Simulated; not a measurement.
An input:

```yaml
crystal:
  lattice:
    - [-2.3761522285, 2.3772874729, 1.3118488963]
    - [2.3772874729, -2.3761522285, 1.3118488963]
    - [2.3767454253, 2.3767454253, -1.3097696942]
  atoms:
    - { symbol: Si, position: [1.45753e-05, 0.9999854247, 0.0] }
    - { symbol: Si, position: [0.7499854247, 0.2500145753, 0.5] }
hamiltonian:
  xc: lda
  pseudopotentials:
    kind: paw_fr
    paw:
      Si: "pseudopotentials/Si.paw"
basis:
  ecutwfc: 420
  fft_grid_basis: typed
kpoints:
  mp_grid: { grid: [14, 14, 9], shift: [0, 0, 0] }
magnetization:
  noncollinear: true
  spin_orbit: true
scf:
  occupations: { method: fermi_dirac, width: 0.1 }
```

and its output:

```
Warning: the record states the generating functional pbe (its physics header spells it `PBE`), which answers neither for hamiltonian.xc's functional nor for the lda family's — results may be inconsistent (PPs are generated against a specific XC)
Engine: dft, x86_64-unknown-linux-gnu
Pseudopotentials: kind: paw_fr
Pseudopotential: Si, paw_fr, valence charge 4, recommended cutoff 420 eV (normal) 
Functional definition: SPW92
  exchange = slater_x
  correlation = pw_c
non-collinear run that drives no moment, with spin-orbit: no starting moment large enough to seed its density (crystal.atoms[].spin), no starting occupations that ask for one, no magnetisation constraint and no magnetic field, so the semilocal B_xc is pinned to zero
Crystal: 2 atoms, lattice volume = 29.649 Å³
Basis set: ecut = 420 eV, 567 PW (Γ)
Bands: 16, of which v1, the nominal top of the filled ones, is band 8 counted from 1 (7 counted from 0)
Symmetry: 4 space group operations + 4 with time reversal
Magnetic group: BNS 15.86 (UNI 93), of the structure as read, at distance tolerance 3.1e-5 Å
k-points: 477 of 1764
Projection manifold: j_resolved (fully-relativistic pseudo-atomic orbitals)
Non-local potential: Si, projectors of the file, l = 0: 2, l = 1: 4, l = 2: 4
PAW form: soft (Blöchl's): semilocal exchange-correlation on the pseudo side does not see the compensation charge
PAW frozen core: Si, regenerated for the run's functional, and the local potential with it (the file was generated under x = pbe(κ = 0.804, μ = 0.2195149727645171), c = pbe(β = 0.06672455060314922))
PAW one-centre angular grid: Si, 110 points (default); XC on 64 Gauss nodes
Initial density: superposition of atomic densities (chi_scale 0.1, normalization cell)
Initial wavefunctions: pseudopotential atomic-orbital guess
Functional: x = slater, c = lda
SCF iter   1: F=—  HF=-1216.917077 eV  |F-HF|=—  |Δ(HF+E_count)|=         —  Δρ=2.81e-2  dr2=1.42e-1  dr2_m=0.00e0 (ungated)  ethr=3.10e-3  |M|=0.00e0 ∫|m|=0.00e0 μB  |m|>n=0.0e0 m-floor=0.0e0 τ_xc=0.0e0  β_m=0.30  ⟨swp⟩=6.1  Hψ=24796  notcnv=0  defer=108
SCF iter   2: F=—  HF=-1216.907720 eV  |F-HF|=—  |Δ(HF+E_count)|=   9.36e-3  Δρ=2.13e-2  dr2=8.16e-2  dr2_m=0.00e0 (ungated)  ethr=1.77e-3  |M|=0.00e0 ∫|m|=0.00e0 μB  |m|>n=0.0e0 m-floor=0.0e0 τ_xc=0.0e0  β_m=0.65  ⟨swp⟩=1.0  Hψ=5728  notcnv=0  defer=166
SCF iter   3: F=—  HF=-1216.894947 eV  |F-HF|=—  |Δ(HF+E_count)|=   1.28e-2  Δρ=8.01e-4  dr2=1.44e-4  dr2_m=0.00e0 (ungated)  ethr=1.02e-3  |M|=0.00e0 ∫|m|=0.00e0 μB  |m|>n=0.0e0 m-floor=0.0e0 τ_xc=0.0e0  β_m=0.76  ⟨swp⟩=1.9  Hψ=4294  notcnv=0  defer=222
SCF iter   4: F=—  HF=-1216.894927 eV  |F-HF|=—  |Δ(HF+E_count)|=   1.94e-5  Δρ=1.51e-4  dr2=3.73e-6  dr2_m=0.00e0 (ungated)  ethr=1.80e-6  |M|=0.00e0 ∫|m|=0.00e0 μB  |m|>n=0.0e0 m-floor=0.0e0 τ_xc=0.0e0  β_m=0.81  ⟨swp⟩=2.2  Hψ=5286  notcnv=0  defer=222
SCF iter   5: F=—  HF=-1216.894925 eV  |F-HF|=—  |Δ(HF+E_count)|=   2.59e-6  Δρ=3.03e-5  dr2=5.29e-7  dr2_m=0.00e0 (ungated)  ethr=4.67e-8  |M|=0.00e0 ∫|m|=0.00e0 μB  |m|>n=0.0e0 m-floor=0.0e0 τ_xc=0.0e0  β_m=0.75  ⟨swp⟩=2.3  Hψ=5221  notcnv=0  defer=226
SCF iter   6: F=-1216.894925 eV  HF=-1216.894925 eV  |F-HF|=3.10e-8  |Δ(HF+E_count)|=   1.81e-7  Δρ=8.40e-6  dr2=4.20e-8  dr2_m=0.00e0 (ungated)  ethr=1.25e-9  |M|=0.00e0 ∫|m|=0.00e0 μB  |m|>n=0.0e0 m-floor=0.0e0 τ_xc=0.0e0  ⟨swp⟩=3.0  Hψ=8393  notcnv=0
SCF 1 converged in 6 iterations: F = -1216.894925 eV  dr2 = 4.20e-8
SCF converged after 6 iterations
Magnetization: |M| = 0.0000 μB,  M = (+0.0000, +0.0000, +0.0000) μB
Absolute magnetization: 0.0000 μB (∫|m|)
  site 0: m = (+0.0000, +0.0000, +0.0000) μB, |m| = 0.0000 μB  (R = 1.02 Å)
  site 1: m = (+0.0000, +0.0000, +0.0000) μB, |m| = 0.0000 μB  (R = 1.02 Å)
Free energy (F): -1216.894925 eV
Harris-Foulkes:  -1216.894925 eV  (|F-HF|=3.10e-8)
Internal energy: -1216.869854 eV  (E = F + TS)
E sigma→0 (E₀):  -1216.882389 eV
Entropy (-TS):   -0.025070 eV (-12.535 meV/atom)
Fermi energy:    9.834782 eV
--- Per-component energies (eV) ---
  E_band       = 34.662485
  E_kinetic    = 83.425612
  E_local      = -4.964108  (includes V_loc(G=0)·N_el)
  E_nonlocal   = 53.398530
  E_hartree    = 2.354132
  E_xc         = -111.521660
  E_vxc        = -96.715929  (∫ρ·V_xc dr)
  E_paw        = -971.671325  (= ΣΔE_a)
  E_vpaw       = -5.189877  (= ΣTr[D̂ρ^β])
  E_aug_tail   = 0.000012  (compensation charges beyond the density's cutoff)
  E_ewald      = -268.059842
  E_core_change = 0.168795  (= ΣΔE_core)
  E_smearing   = -0.025070  (= −TS)
  E_closure    = -0.000000  (closes the sum)
  Σ components = -1216.894925   (vs F -1216.894925, Δ=0.00e0)
```

Launched by

```sh
dft run input.yaml --threads 2 --pin off --max-ram 5120MiB --backend cpu --events-out ev --progress --plain --runs-dir out
```

On 2 threads of Intel(R) Xeon(R) 6975P-C (Granite Rapids) (shared host) this took about 6 s of wall time and 12 s of CPU time.
